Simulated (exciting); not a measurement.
# TiSe (F-43m) in exciting: reference runs

How does TiSe come out in PBEsol? The cell is run as given.

All numbers are computed with exciting sodium; they aren't measurements. Logs are shortened: lines on timing, memory, paths and dates and some standing lists are left out, and cuts for length are marked.

## (1) The structure

Symmetry: F-43m, No. 216, cubic system. Conventional cell: a = 6.206 Å, b = 6.206 Å, c = 6.206 Å, α = 90.00°, β = 90.00°, γ = 90.00°. Ti (site symmetry -43m) is surrounded by 4 Se at 2.69 Å. Se (site symmetry -43m) has 4 Ti at 2.69 Å as nearest neighbours.

The cell comes from a database or a generator and needn't be the stable form of this composition.

## (2) Single point, PBEsol

Input file input.xml:

```xml
<input>
  <title>TiSe</title>
  <structure speciespath="./" tshift="false">
    <crystal scale="1">
      <basevect>0.000000000000 5.863827062214 5.863827062214</basevect>
      <basevect>5.863827062214 0.000000000000 5.863827062214</basevect>
      <basevect>5.863827062214 5.863827062214 0.000000000000</basevect>
    </crystal>
    <species speciesfile="Ti.xml" rmt="2">
      <atom coord="0.000000000000 0.000000000000 0.000000000000"/>
    </species>
    <species speciesfile="Se.xml" rmt="2">
      <atom coord="0.250000000000 0.250000000000 0.250000000000"/>
    </species>
  </structure>
  <groundstate do="fromscratch" ngridk="8 8 8" rgkmax="9" gmaxvr="14" lmaxapw="10" lmaxmat="10" lmaxvr="8" xctype="GGA_PBE_SOL" stype="Fermi Dirac" swidth="0.00183747" nempty="14" ValenceRelativity="iora*" epsengy="1e-05" epspot="1e-05" maxscl="60" tforce="true" outputlevel="normal"/>
</input>
```

Potentials or basis: all-electron LAPW+lo, shipped species files, valence relativity iora*.

Started as:

```console
$ OMP_NUM_THREADS=1 exciting_smp
```

INFO.OUT:

```text
================================================================================
EXCITING SODIUM started
[... 10 lines left out ...]

 Lattice vectors (cartesian) :
      0.0000000000      5.8638270622      5.8638270622
      5.8638270622      0.0000000000      5.8638270622
      5.8638270622      5.8638270622      0.0000000000

 Reciprocal lattice vectors (cartesian) :
     -0.5357580673      0.5357580673      0.5357580673
      0.5357580673     -0.5357580673      0.5357580673
      0.5357580673      0.5357580673     -0.5357580673

 Unit cell volume                           :     403.2491457933
 Brillouin zone volume                      :       0.6151289247

 Species :    1 (Ti)
     parameters loaded from                 :    Ti.xml
     name                                   :    titanium
     nuclear charge                         :     -22.00000000
     electronic charge                      :      22.00000000
     atomic mass                            :   87256.20311000
     muffin-tin radius                      :       2.00000000
     # of radial points in muffin-tin       :     350

     atomic positions (lattice) :
       1 :   0.00000000  0.00000000  0.00000000

 Species :    2 (Se)
     parameters loaded from                 :    Se.xml
     name                                   :    selenium
     nuclear charge                         :     -34.00000000
     electronic charge                      :      34.00000000
     atomic mass                            :  143935.27480000
     muffin-tin radius                      :       2.00000000
     # of radial points in muffin-tin       :     350

     atomic positions (lattice) :
       1 :   0.25000000  0.25000000  0.25000000

 Total number of atoms per unit cell        :       2

 Spin treatment                             :    spin-unpolarised

 Number of Bravais lattice symmetries       :      48
 Number of crystal symmetries               :      24

 k-point grid                               :       8    8    8
 Total number of k-points                   :      43
 k-point set is reduced with crystal symmetries

 R^MT_min * |G+k|_max (rgkmax)              :       9.00000000
 Species with R^MT_min                      :       1 (Ti)
 Maximum |G+k| for APW functions            :       4.50000000
 Maximum |G| for potential and density      :      14.00000000

 G-vector grid sizes                        :      40    40    40
 Total number of G-vectors                  :   18643

 Maximum angular momentum used for
     APW functions                          :      10
     computing H and O matrix elements      :      10
     potential and density                  :       8
     inner part of muffin-tin               :       2

 Total nuclear charge                       :     -56.00000000
 Total electronic charge                    :      56.00000000
 Total core charge                          :      28.00000000
 Total valence charge                       :      28.00000000

 Number of empty states                     :      14
 Total number of valence states             :      29

 Maximum Hamiltonian size                   :     663
 Maximum number of plane-waves              :     636
 Total number of local-orbitals             :      27

 Exchange-correlation type                  :      22
     PBEsol, Phys. Rev. Lett. 100, 136406 (2008)
     Generalised gradient approximation (GGA)

[... 20 lines left out ...]
+ SCF iteration number :    1                                                  +
++++++++++++++++++++++++++++++++++++++++++++++++++++++++++++++++++++++++++++++++
 Total energy                               :     -3282.23365174
 _______________________________________________________________
 Fermi energy                               :         0.16123836
 Kinetic energy                             :      3345.75552355
 Coulomb energy                             :     -6500.52394812
 Exchange energy                            :      -124.49108254
 Correlation energy                         :        -2.97414464

 DOS at Fermi energy (states/Ha/cell)       :       161.83223883

 Electron charges :
     core                                   :        28.00000000
     core leakage                           :         0.00080691
     valence                                :        28.00000000
     interstitial                           :         5.28874785
     charge in muffin-tin spheres :
                  atom     1    Ti          :        19.37949918
                  atom     2    Se          :        31.33175297
     total charge in muffin-tins            :        50.71125215
     total charge                           :        56.00000000

++++++++++++++++++++++++++++++++++++++++++++++++++++++++++++++++++++++++++++++++
+ SCF iteration number :    2                                                  +
++++++++++++++++++++++++++++++++++++++++++++++++++++++++++++++++++++++++++++++++
 Total energy                               :     -3282.09441965
 _______________________________________________________________
 Fermi energy                               :         0.15561010
 Kinetic energy                             :      3346.10300801
 Coulomb energy                             :     -6500.70103225
 Exchange energy                            :      -124.52158077
 Correlation energy                         :        -2.97481465

 DOS at Fermi energy (states/Ha/cell)       :       166.61409753

 Electron charges :
     core                                   :        28.00000000
     core leakage                           :         0.00080767
     valence                                :        28.00000000
     interstitial                           :         5.26738269
     charge in muffin-tin spheres :
                  atom     1    Ti          :        19.48392338
                  atom     2    Se          :        31.24869393
     total charge in muffin-tins            :        50.73261731
     total charge                           :        56.00000000
[... 325 lines left out ...]
++++++++++++++++++++++++++++++++++++++++++++++++++++++++++++++++++++++++++++++++
+ SCF iteration number :   14                                                  +
++++++++++++++++++++++++++++++++++++++++++++++++++++++++++++++++++++++++++++++++
 Total energy                               :     -3281.47640488
 _______________________________________________________________
 Fermi energy                               :         0.16386703
 Kinetic energy                             :      3346.68687558
 Coulomb energy                             :     -6500.68051494
 Exchange energy                            :      -124.50785660
 Correlation energy                         :        -2.97490892

 DOS at Fermi energy (states/Ha/cell)       :       162.68111444

 Electron charges :
     core                                   :        28.00000000
     core leakage                           :         0.00079963
     valence                                :        28.00000000
     interstitial                           :         5.30891665
     charge in muffin-tin spheres :
                  atom     1    Ti          :        19.46569703
                  atom     2    Se          :        31.22538632
     total charge in muffin-tins            :        50.69108335
     total charge                           :        56.00000000

 RMS change in effective potential (target) :  0.286700E-07  ( 0.100000E-04)
 Absolute change in total energy   (target) :  0.509973E-05  ( 0.100000E-04)
 Charge distance                   (target) :  0.182188E-07  ( 0.100000E-04)
 Abs. change in max-nonIBS-force   (target) :   0.00000      ( 0.500000E-04)

++++++++++++++++++++++++++++++++++++++++++++++++++++++++++++++++++++++++++++++++
| Convergency criteria checked for the last 2 iterations                       +
| Convergence targets achieved. Performing final SCF iteration                 +
++++++++++++++++++++++++++++++++++++++++++++++++++++++++++++++++++++++++++++++++
 Total energy                               :     -3281.47640298
 _______________________________________________________________
 Fermi energy                               :         0.16386703
 Kinetic energy                             :      3346.68687630
 Coulomb energy                             :     -6500.68051388
 Exchange energy                            :      -124.50785648
 Correlation energy                         :        -2.97490892

 DOS at Fermi energy (states/Ha/cell)       :       162.68109461

 Electron charges :
     core                                   :        28.00000000
     core leakage                           :         0.00079963
     valence                                :        28.00000000
     interstitial                           :         5.30891677
     charge in muffin-tin spheres :
                  atom     1    Ti          :        19.46569687
                  atom     2    Se          :        31.22538636
     total charge in muffin-tins            :        50.69108323
     total charge                           :        56.00000000

++++++++++++++++++++++++++++++++++++++++++++++++++++++++++++++++++++++++++++++++
+ Self-consistent loop stopped                                                 +
++++++++++++++++++++++++++++++++++++++++++++++++++++++++++++++++++++++++++++++++
 STATE.OUT is written

--------------------------------------------------------------------------------
- Writing atomic positions and forces                                          -
--------------------------------------------------------------------------------

 Atomic positions (lattice) :
 atom     1  Ti  :     0.00000000    0.00000000    0.00000000
 atom     2  Se  :     0.25000000    0.25000000    0.25000000

 Total atomic forces including IBS (cartesian) :
 atom     1  Ti  :     0.00000000   -0.00000000    0.00000000
 atom     2  Se  :    -0.00000000    0.00000000   -0.00000000

 Atomic force components including IBS (cartesian) :
 atom     1  Ti  :     0.00000000    0.00000000    0.00000000   HF force
                 :    -0.00000000   -0.00000000   -0.00000000   core correction
                 :     0.00000000    0.00000000   -0.00000000   IBS correction
 atom     2  Se  :    -0.00000000   -0.00000000   -0.00000000   HF force
                 :     0.00000000    0.00000000    0.00000000   core correction
                 :    -0.00000000   -0.00000000    0.00000000   IBS correction

********************************************************************************
* Groundstate module stopped                                                   *
********************************************************************************

================================================================================
| EXCITING SODIUM stopped                                                      =
================================================================================
```

Run time: 14 min. Hardware: 1 thread of Intel Xeon at 2.50GHz (Skylake/Cascade Lake), shared host; peak memory 0.16 GiB.

Results:

```yaml
Free_energy: -89293.5706 eV
Band_gap_on_the_k_mesh: none (metal or under the smearing width)
All_electrons_inside_the_program's_atomic_spheres: Ti 19.47; Se 31.23 (radii Ti 2.0, Se 2.0 bohr)
```

Caveat: the log's total energy holds no entropy term; the free energy is that total less TS from the occupations.
